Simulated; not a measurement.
The calculation used DFT PBE, scalar-relativistic, plane waves, PAW. All cells share a 420 eV cutoff and Γ-centred k meshes spaced at most about 0.3 Å⁻¹ (about 0.25 or finer for metals, 2π included). No spin polarisation.

These are static total energies at zero pressure.

Question: Order these relaxed structures of Al3BiO3 by energy, lowest first, with the energy over the lowest of them.
A.

```
CELL_PARAMETERS angstrom
3.72486 2.15055 2.20042
-3.72486 2.15055 2.20042
0.00000 -4.30110 2.20042
ATOMIC_POSITIONS crystal
Al 0.46272 0.02330 0.46272
Al 0.02330 0.46272 0.46272
Al 0.46272 0.46272 0.02330
Bi 0.86914 0.86914 0.86914
O 0.26814 0.26814 0.64604
O 0.26814 0.64604 0.26814
O 0.64604 0.26814 0.26814
```

B.

```
CELL_PARAMETERS angstrom
6.55467 0.00000 0.00000
0.00000 3.23989 0.00000
-0.04770 0.00000 6.67379
ATOMIC_POSITIONS crystal
Al 0.16119 0.50000 0.54277
Al 0.38452 0.00000 0.87130
Al 0.79585 0.50000 0.84852
Bi 0.13375 0.50000 0.11866
O 0.65930 0.00000 0.88881
O 0.28405 0.00000 0.61545
O 0.91467 0.50000 0.62250
```

C.

```
CELL_PARAMETERS angstrom
3.04808 0.00000 0.00000
-1.52404 2.63971 0.00000
0.00000 0.00000 14.38227
ATOMIC_POSITIONS crystal
Al 0.33333 0.66667 0.61479
Al 0.00000 0.00000 0.40907
Al 0.33333 0.66667 0.13057
Bi 0.00000 0.00000 0.94256
O 0.33333 0.66667 0.49421
O 0.00000 0.00000 0.65225
O 0.66667 0.33333 0.36155
```

D.

```
CELL_PARAMETERS angstrom
9.92487 0.00000 0.00000
-4.96244 8.59519 0.00000
0.00000 0.00000 3.07016
ATOMIC_POSITIONS crystal
Al 0.66870 0.85250 0.25000
Al 0.85250 0.18380 0.75000
Al 0.18380 0.33130 0.25000
Al 0.33130 0.14750 0.75000
Al 0.81620 0.66870 0.75000
Al 0.14750 0.81620 0.25000
Bi 0.66667 0.33333 0.75000
Bi 0.33333 0.66667 0.25000
O 0.74059 0.97018 0.75000
O 0.97018 0.22959 0.25000
O 0.22959 0.25941 0.75000
O 0.25941 0.02982 0.25000
O 0.77041 0.74059 0.25000
O 0.02982 0.77041 0.75000
```

Answer: D (0 meV/atom), A (32 meV/atom), C (83 meV/atom), B (127 meV/atom). Forms: D P6_3/m; A R3m; C P3m1; B Pm. Counting O atoms around Al and Bi (those within 1.25 times the shortest such distance or 1.15 times the sum of covalent radii; a plus sign parts nearer from farther groups; the shortest distance is added where it is long for a bond; a slash parts the counts of unlike sites): D has Al 3, Bi 9 from 3.9 Å; A has Al 3, Bi 3+3 from 3.0 Å; C has Al 3 from 3.8 Å/4/3+3, Bi 1+6 from 4.2 Å; B has Al 2/1+2, Bi 10 from 3.6 Å. All come from invented guesses.

Weakly bound directions are ill-defined at this level, which has no dispersion term (P3m1), and this can change margins and order among such cells. These runs have no spin–orbit coupling, which can matter for Bi. Cells relaxed within their symmetry can be saddle points. Some candidate types were left out of the draw beforehand, so a known form may be missing.
